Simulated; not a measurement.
Strain and the gap of LiScS₂ (ordering on rocksalt)

LiScS₂, ordered on the rocksalt lattice (R-3m) with 4 atoms a cell, relaxed with r2SCAN in a plane-wave code. Space group R-3m (No. 166), trigonal; a = 3.690 Å, c = 18.230 Å in the conventional setting, 17.92 Å³ an atom. Around Li lie 6 S at 2.65 Å; around Sc lie 6 S at 2.58 Å; around S lie 3 Sc at 2.58 Å and 3 Li at 2.65 Å.

The axes x, y and z are those of this cell:
```
CELL_PARAMETERS angstrom
1.84518 1.06532 6.07658
-1.84518 1.06532 6.07658
0.00000 -2.13063 6.07658
ATOMIC_POSITIONS crystal
Li 0.00000 0.00000 0.00000
Sc 0.50000 0.50000 0.50000
S 0.24660 0.24660 0.24660
S 0.75340 0.75340 0.75340
```

Unstrained: PBE gives an indirect gap of 1.507 eV, from Γ to F; the least direct gap is 2.420 eV at Γ. r2SCAN gives an indirect gap of 1.873 eV, from Γ to F; the least direct gap is 2.797 eV at Γ. Meshes: PBE 8×8×8, r2SCAN 8×8×8. Strains are changes of length per length, and xy shears are angles. After each strain the atoms were relaxed again with r2SCAN within the symmetry that the strain leaves, so tilts or polar shifts that break it weren't tested; points keep the names that they have in the unstrained zone. These are computed values for a spin-unpolarised cell that may be hypothetical; none is a measurement.

Changes of the least gap in eV (an overlap counts as a negative gap):
```json
{"strain": "isotropic +4.0 % on every length", "volume change (%)": "+12.5", "space group": "R-3m", "PBE": "+0.267", "r2SCAN": "+0.264", "energy rise, r2SCAN (meV/atom)": "42.7"}
{"strain": "xy shear, engineering strain (angle) +3.0 %", "volume change (%)": "0.0", "space group": "P-1", "PBE": "-0.101", "r2SCAN": "-0.107", "energy rise, r2SCAN (meV/atom)": "2.7"}
{"strain": "epitaxial -1.0 % in the xy plane, free normal strain +0.50 %", "volume change (%)": "-1.5", "space group": "R-3m", "PBE": "-0.091", "r2SCAN": "-0.093", "energy rise, r2SCAN (meV/atom)": "1.9"}
{"strain": "uniaxial +1.5 % along x", "volume change (%)": "+1.5", "space group": "C2/m", "PBE": "+0.012", "r2SCAN": "+0.010", "energy rise, r2SCAN (meV/atom)": "1.7"}
```

Isotropic +4.0 % on every length. r2SCAN: the gap goes from 1.873 to 2.137 eV (+0.264 eV); the edges go from Γ → F to Γ–S₀ (0.20) → F; with r2SCAN the top three valence levels at Γ, grouped 2+1 from the top over 90 meV, become 2+1 over 56 meV. Stress change with r2SCAN, compression positive: xx -6.23, yy -6.23, zz -4.13 GPa.

Xy shear, engineering strain (angle) +3.0 %. r2SCAN: the gap goes from 1.873 to 1.766 eV (-0.107 eV); the F points, equivalent before, split by 33 meV, and the conduction bottom lies at those like (0, 1/2, 1/2); with r2SCAN the top three valence levels at Γ, grouped 2+1 from the top over 90 meV, become 1+1+1 over 226 meV. Stress change with r2SCAN, compression positive: xx +0.02, yy +0.08, zz +0.03, xy -1.60, xz +0.05 GPa.

Epitaxial -1.0 % in the xy plane, free normal strain +0.50 %. r2SCAN: the gap goes from 1.873 to 1.780 eV (-0.093 eV); with r2SCAN the top three valence levels at Γ, grouped 2+1 from the top over 90 meV, become 2+1 over 211 meV. Stress change with r2SCAN, compression positive: xx +1.68, yy +1.68, zz +0.02 GPa.

Uniaxial +1.5 % along x, other directions held. r2SCAN: the gap goes from 1.873 to 1.883 eV (+0.010 eV); with r2SCAN the top three valence levels at Γ, grouped 2+1 from the top over 90 meV, become 1+1+1 over 95 meV. Stress change with r2SCAN, compression positive: xx -2.02, yy -0.50, zz -0.34, yz +0.04 GPa.

Where an edge lies off the special points, it is a point of the mesh or the k point where a search put PBE's edge or least direct gap, reused for the other functionals, whose own edges may lie a little apart.

The splittings at Γ are without spin-orbit coupling, which regroups them where it is of like size or larger.

Wall times with 4 atoms in the input: PBE single point (5 runs), 7.5 to 24 s each; r2SCAN single point (5 runs), 18 to 58 s each. They ran on 2 threads (processor not recorded). Launch command: `dft run input.yaml --threads 2 --pin off --max-ram 2211MiB --backend cpu --events-out ev --progress --plain --runs-dir out`. The times give a sense of scale, and aren't a controlled comparison. The program was a development build.
